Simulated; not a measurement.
## ZrC/CaO/ZrC under bias

What current flows through ZrC/CaO/ZrC, and is the curve linear and symmetric? Both electrodes are ZrC rock salt(001); the barrier is CaO rock salt(001) (non-polar). In the first transport cell, after relaxation, the nearest pair of electrode and barrier is Zr–O at 2.44 Å, along the normal, at the lower face and Zr–O at 2.44 Å, along the normal, at the upper one. All share a net of side 3.33 Å, which strains the lower electrode by +0.0 % and the barrier by -2.5 %, against typed lattice constants near PBE's. The first steps treat the bulk electrodes alone.

Calculated with an electronic-structure code; PBE DFT, plane waves, PAW files, in the first sound run; inputs show where later runs differ.

## (1) The starting structure

Symmetry: Fm-3m, No. 225, cubic system. Conventional cell: a = 4.710 Å, b = 4.710 Å, c = 4.710 Å, α = 90.00°, β = 90.00°, γ = 90.00°. Nearest to C lie 6 Zr at 2.35 to 2.36 Å. Nearest to Zr lie 6 C at 2.35 to 2.36 Å. Farther neighbours are not listed.

## (2) The strained electrode

The electrode is held to the junction's net and relaxed along the normal; its spacing is used for the ideal lead layers.

input.yaml reads:

```yaml
crystal:
  lattice:
    - [3.33, 0.0, 0.0]
    - [0.0, 3.33, 0.0]
    - [0.0, 0.0, 4.7104681861]
  atoms:
    - { symbol: C, position: [0.0, 0.0, 0.0] }
    - { symbol: Zr, position: [0.5, 0.5, 0.0] }
    - { symbol: C, position: [0.5, 0.5, 0.5] }
    - { symbol: Zr, position: [0.0, 0.0, 0.5] }
kpoints:
  mp_grid: { grid: [10, 10, 7] }
scf:
  occupations: { method: fermi_dirac, width: 0.1 }
  max_iter: 150
hamiltonian:
  xc: pbe
relax:
  f_tol: 0.01
  max_steps: 40
  cell: { fix: [a, b, angles] }
```

Run with:

```sh
$ dft run input.yaml --threads 4 --pin off --max-ram 16384MiB --backend cpu --events-out ev --progress --plain --runs-dir out
```

Numbers of over 12 decimals in the logs are rounded to 6 here.

Log:

```text
Engine: dft, aarch64-unknown-linux-gnu
Pseudopotentials: kind: paw
Pseudopotential: C, paw, valence charge 4, recommended cutoff 420 eV (normal), C.paw
Pseudopotential: Zr, paw, valence charge 12, recommended cutoff 420 eV (normal), Zr.paw
Functional definition: PBE
  parameter kappa = 0.804
  parameter beta = 0.066725
  exchange = pbe_x(kappa = kappa, mu = beta*pi^2/3)
  correlation = pbe_c(beta = beta)
Crystal: 4 atoms, lattice volume = 52.234 Å³
Basis set: ecut = 420 eV, 1023 PW (Γ), exchange–correlation on 48×48×64 points (8 copies of the dense FFT grid, shifted against one another)
Bands: 20, of which v1, the nominal top of the filled ones, is band 16 counted from 1 (15 counted from 0)
Symmetry: 32 space group operations
Space group: I4/mmm (ITA 139), of the structure as read, at distance tolerance 3.7e-5 Å
k-points: 84 of 700
Non-local potential: C, projectors of the file, l = 0: 2, l = 1: 2, l = 2: 1
Non-local potential: Zr, projectors of the file, l = 0: 3, l = 1: 2, l = 2: 2, l = 3: 2
PAW form: soft (Blöchl's): semilocal exchange-correlation on the pseudo side does not see the compensation charge
PAW one-centre angular grid: C, 110 points (default); XC on 64 Gauss nodes
PAW one-centre angular grid: Zr, 590 points (default); XC on 64 Gauss nodes
Initial density: superposition of atomic densities (neutral atoms: chi_scale 0, normalization atom), corrected by the library's trained network
Initial wavefunctions: pseudopotential atomic-orbital guess
Functional: x = pbe(κ = 0.804, μ = 0.219515), c = pbe(β = 0.066725)
SCF iter   1: F=—  HF=-8873.003379 eV  |F-HF|=—  |Δ(HF+E_count)|=         —  Δρ=1.43e-3  dr2=1.02e-3  ethr=1.77e-3  ⟨swp⟩=4.4  Hψ=6618  notcnv=0
preconditioner: auto → Kerker (q_TF=auto, 2.514 Å⁻¹)  [metal: Δε(μ)=0.077 eV  Ē_g=16.601 eV  σ=0.100 eV  W_gap=0.19  n_scr=14 (ndim 8)  ℏωp=27.2 eV  f_vac=0.000  D(μ)=0.54/eV (n_scr^D=2)]
SCF iter   2: F=—  HF=-8873.002311 eV  |F-HF|=—  |Δ(HF+E_count)|=   1.07e-3  Δρ=5.61e-4  dr2=4.50e-5  ethr=3.20e-6  ⟨swp⟩=2.0  Hψ=3610  notcnv=0
SCF iter   3: F=—  HF=-8873.002384 eV  |F-HF|=—  |Δ(HF+E_count)|=   7.31e-5  Δρ=2.94e-4  dr2=1.31e-5  ethr=1.41e-7  ⟨swp⟩=1.1  Hψ=1690  notcnv=0
SCF iter   4: F=—  HF=-8873.002398 eV  |F-HF|=—  |Δ(HF+E_count)|=   1.42e-5  Δρ=2.04e-5  dr2=1.25e-7  ethr=4.10e-8  ⟨swp⟩=2.1  Hψ=2409  notcnv=0
iter 5 did not close the SCF: its close was put off for the readings that it lacked (scf_convergence_deferred on its scf_iter line)
SCF iter   5: F=-8873.002398 eV  HF=-8873.002398 eV  |F-HF|=1.68e-9  |Δ(HF+E_count)|=   9.14e-8  Δρ=4.60e-6  dr2=8.50e-9  ethr=3.90e-10  ⟨swp⟩=2.7  Hψ=2836  notcnv=0
SCF iter   6: F=-8873.002398 eV  HF=-8873.002398 eV  |F-HF|=8.73e-11  |Δ(HF+E_count)|=  7.68e-10  Δρ=1.36e-6  dr2=4.59e-10  ethr=2.66e-11  ⟨swp⟩=2.0  Hψ=4983  notcnv=0
SCF 1 converged in 6 iterations: F = -8873.002398 eV  dr2 = 4.59e-10
  greatest PAW one-centre occupation: 0.996 electrons in one spin orbital (limit 2), on the Zr atom at site 3 (counted from 0), in its partial waves of l = 0
relax step   1: F+E_penalty+E_count = -8873.00239839 eV  Δ(F+E_penalty+E_count) = +0.000e0 eV  max|allowed force component| = 8.117e-30 eV/Å  Δτ_max = 0.0000 Å  P = -0.136 GPa  Ω = 52.234 Å³  fix = [a, b, alpha, beta, gamma]  reactions: a -0.037, b -0.037 GPa  (6 SCF iters, dr2 threshold 1.00e-7 eV, accepted)
Crystal: 4 atoms, lattice volume = 52.183 Å³
Initial density: handed on by an earlier stage of this run
Initial wavefunctions: those handed on with the density
iter 1 solved again at ethr=8.58e-8 eV; its pass at ethr=3.10e-3 eV (dr2=2.75e-5 eV) is discarded
SCF iter   1: F=—  HF=-8873.002481 eV  |F-HF|=—  |Δ(HF+E_count)|=         —  Δρ=2.20e-4  dr2=2.82e-5  ethr=8.58e-8  ⟨swp⟩=2.0  Hψ=9617  notcnv=0
preconditioner: auto → Kerker (q_TF=auto, 2.515 Å⁻¹)  [metal: Δε(μ)=0.080 eV  Ē_g=16.603 eV  σ=0.100 eV  W_gap=0.20  n_scr=14 (ndim 8)  ℏωp=27.2 eV  f_vac=0.000  D(μ)=0.54/eV (n_scr^D=2)]
SCF iter   2: F=—  HF=-8873.002498 eV  |F-HF|=—  |Δ(HF+E_count)|=   1.71e-5  Δρ=9.98e-5  dr2=5.42e-6  ethr=8.58e-8  ⟨swp⟩=2.0  Hψ=2287  notcnv=0
SCF iter   3: F=—  HF=-8873.002496 eV  |F-HF|=—  |Δ(HF+E_count)|=   1.82e-6  Δρ=3.50e-5  dr2=7.70e-7  ethr=1.69e-8  ⟨swp⟩=2.0  Hψ=2312  notcnv=0
SCF iter   4: F=-8873.002496 eV  HF=-8873.002496 eV  |F-HF|=2.14e-9  |Δ(HF+E_count)|=   2.57e-7  Δρ=7.21e-6  dr2=1.45e-8  ethr=8.63e-10  ⟨swp⟩=4.0  Hψ=5388  notcnv=0
SCF 2 converged in 4 iterations: F = -8873.002496 eV  dr2 = 1.45e-8
relax step   2: F+E_penalty+E_count = -8873.00249565 eV  Δ(F+E_penalty+E_count) = -9.726e-5 eV  max|allowed force component| = 3.846e-30 eV/Å  Δτ_max = 0.0000 Å  P = +0.083 GPa  Ω = 52.183 Å³  energy of the carried Pulay correction = +6.354e-5 eV  fix = [a, b, alpha, beta, gamma]  reactions: a +0.064, b +0.064 GPa  (4 SCF iters, dr2 threshold 2.76e-7 eV, accepted)
Crystal: 4 atoms, lattice volume = 52.196 Å³
iter 1 solved again at ethr=6.07e-9 eV; its pass at ethr=3.10e-3 eV (dr2=1.94e-6 eV) is discarded
SCF iter   1: F=—  HF=-8873.002460 eV  |F-HF|=—  |Δ(HF+E_count)|=         —  Δρ=6.12e-5  dr2=1.99e-6  ethr=6.07e-9  ⟨swp⟩=2.0  Hψ=9619  notcnv=0
preconditioner: auto → Kerker (q_TF=auto, 2.515 Å⁻¹)  [metal: Δε(μ)=0.080 eV  Ē_g=16.602 eV  σ=0.100 eV  W_gap=0.20  n_scr=14 (ndim 8)  ℏωp=27.2 eV  f_vac=0.000  D(μ)=0.55/eV (n_scr^D=2)]
SCF iter   2: F=—  HF=-8873.002484 eV  |F-HF|=—  |Δ(HF+E_count)|=   2.36e-5  Δρ=2.65e-5  dr2=3.34e-7  ethr=6.07e-9  ⟨swp⟩=2.0  Hψ=2345  notcnv=0
SCF iter   3: F=—  HF=-8873.002484 eV  |F-HF|=—  |Δ(HF+E_count)|=   1.15e-7  Δρ=8.88e-6  dr2=4.59e-8  ethr=1.04e-9  ⟨swp⟩=2.0  Hψ=2314  notcnv=0
SCF iter   4: F=-8873.002484 eV  HF=-8873.002484 eV  |F-HF|=9.82e-11  |Δ(HF+E_count)|=   1.74e-8  Δρ=1.72e-6  dr2=8.38e-10  ethr=1.15e-10  ⟨swp⟩=4.0  Hψ=5311  notcnv=0
SCF 3 converged in 4 iterations: F = -8873.002484 eV  dr2 = 8.38e-10
relax step   3: F+E_penalty+E_count = -8873.00248383 eV  Δ(F+E_penalty+E_count) = +1.182e-5 eV  max|allowed force component| = 2.465e-30 eV/Å  Δτ_max = 0.0000 Å  P = +0.025 GPa  Ω = 52.196 Å³  energy of the carried Pulay correction = +4.654e-5 eV  fix = [a, b, alpha, beta, gamma]  reactions: a +0.037, b +0.037 GPa  (4 SCF iters, dr2 threshold 3.68e-8 eV, accepted)
Initial wavefunctions: pseudopotential atomic-orbital guess (no wavefunctions were taken with the density)
iter 1 solved again at ethr=8.31e-8 eV; its pass at ethr=3.10e-3 eV (dr2=2.66e-5 eV) is discarded
SCF iter   1: F=—  HF=-8873.002410 eV  |F-HF|=—  |Δ(HF+E_count)|=         —  Δρ=4.94e-6  dr2=3.60e-9  ethr=8.31e-8  ⟨swp⟩=3.1  Hψ=11451  notcnv=0
eigensolver tolerance schedule: the retry pair's looser diagonalisation over-reported the residual by 7374.73 of it (diagonalisation noise at 0.25 of the residual, at the tolerance the schedule requests for it); recorded, not acted on — ethr = c·dr2/N_el stays at c = 1.0e-1
SCF iter   2: F=—  HF=-8873.002434 eV  |F-HF|=—  |Δ(HF+E_count)|=   2.40e-5  Δρ=2.85e-6  dr2=8.23e-10  ethr=1.13e-11  ⟨swp⟩=3.0  Hψ=4148  notcnv=0
SCF iter   3: F=—  HF=-8873.002434 eV  |F-HF|=—  |Δ(HF+E_count)|=   1.24e-9  Δρ=1.52e-6  dr2=2.66e-10  ethr=2.57e-12  ⟨swp⟩=1.0  Hψ=1680  notcnv=0
SCF iter   4: F=-8873.002434 eV  HF=-8873.002434 eV  |F-HF|=1.82e-12  |Δ(HF+E_count)|=  4.66e-10  Δρ=1.35e-7  dr2=4.58e-12  ethr=1.00e-12  ⟨swp⟩=3.0  Hψ=6504  notcnv=0
SCF 4 converged in 4 iterations: F = -8873.002434 eV  dr2 = 4.58e-12
relax step   4: F+E_penalty+E_count = -8873.00243416 eV  Δ(F+E_penalty+E_count) = +4.966e-5 eV  max|allowed force component| = 1.553e-30 eV/Å  Δτ_max = 0.0000 Å  P = +0.023 GPa  Ω = 52.196 Å³  fix = [a, b, alpha, beta, gamma]  reactions: a +0.036, b +0.036 GPa  stress off target by 3.03e-3 GPa on what of the cell is left free  SCF on the basis re-selected at this cell (its energy is not comparable with the rows above)  (4 SCF iters)
basis re-selected at this cell: Δ(F+E_penalty+E_count) = +4.966e-5 eV, ΔP = -0.001 GPa vs the last step (what re-selecting the basis moved, of the pressure what is left beyond the Pulay correction that the steps carried, after the strain that the cell walked since its last selection, with what the two solves' SCF thresholds leave and, on support functions, any second-order correction that the steps lacked; it is no m [...]
SCF converged after 4 iterations
Free energy (F): -8873.002434 eV
Harris-Foulkes:  -8873.002434 eV  (|F-HF|=1.82e-12)
Internal energy: -8872.983460 eV  (E = F + TS)
E sigma→0 (E₀):  -8872.992947 eV
Entropy (-TS):   -0.018974 eV (-4.744 meV/atom)
Fermi energy:    14.793448 eV
--- Per-component energies (eV) ---
  E_band       = -100.432713
  E_kinetic    = 844.424991
  E_local      = -1194.865464  (includes V_loc(G=0)·N_el)
  E_nonlocal   = 208.771565
  E_hartree    = 358.666312
  E_xc         = -422.672934
  E_vxc        = -505.294873  (∫ρ·V_xc dr)
  E_paw        = -6103.974838  (= ΣΔE_a)
  E_vpaw       = -170.801626  (= ΣTr[D̂ρ^β])
  E_aug_tail   = 0.000068  (compensation charges beyond the density's cutoff)
  E_ewald      = -2563.333161
  E_smearing   = -0.018974  (= −TS)
  E_closure    = 0.000000  (closes the sum)
  Σ components = -8873.002434   (vs F -8873.002434, Δ=0.00e0)
--- Forces (eV/Å), atoms counted from 1 ---
  atom   1  C      0.00000000     0.00000000     0.00000000
  atom   2  Zr    -0.00000000     0.00000000     0.00000000
  atom   3  C      0.00000000     0.00000000     0.00000000
  atom   4  Zr     0.00000000    -0.00000000     0.00000000
  max |Σ_I F_I| component: 7.40e-31 eV/Å
--- Stress (GPa, compression-positive) ---
        0.036370       0.000000       0.000000
       -0.000000       0.036370       0.000000
        0.000000       0.000000      -0.003034
  P = ⅓ Tr σ = 0.0232 GPa (0.232 kbar)
--- Relaxed structure (3 steps of the walk, 3 accepted, 1 SCFs on fresh bases) ---
  F+E_penalty+E_count = -8873.00243416 eV   max|allowed force component| = 1.553e-30 eV/Å   (the final SCF, on the basis selected at the relaxed cell)
  cell:  # Å, volume = 52.1965 Å³
    - [3.33, 0, 0.0]
    - [0, 3.33, 0.0]
    - [0.0, 0.0, 4.707092]
  atoms:
    - { symbol: C, position: [0, 0, 0.0] }
    - { symbol: Zr, position: [0.5, 0.5, 0.0] }
    - { symbol: C, position: [0.5, 0.5, 0.5] }
    - { symbol: Zr, position: [0, 0, 0.5] }
```

Run time: 4.1 s. Hardware: 4 threads of Arm Neoverse V1, shared host; peak memory 0.4 GiB.

Little changed from the start: no atom moved by 0.005 Å and no cell edge by 0.1 %.

This step gave:

```yaml
free_energy: -8873.0024 eV
fermi_energy: 14.79 eV
pressure: 0.02324 GPa
```

(Part 1 of 4 ends here.)

[Logs are printed without paths, hosts, clocks, repeated set-up lines and the standing remarks that a program may print on its own settings, such as how far it seeks lower states.]

[Hosts, paths, dates, database ids (printed as entryN), source tags and the programs' standing remarks are cut or masked in the printed files.]
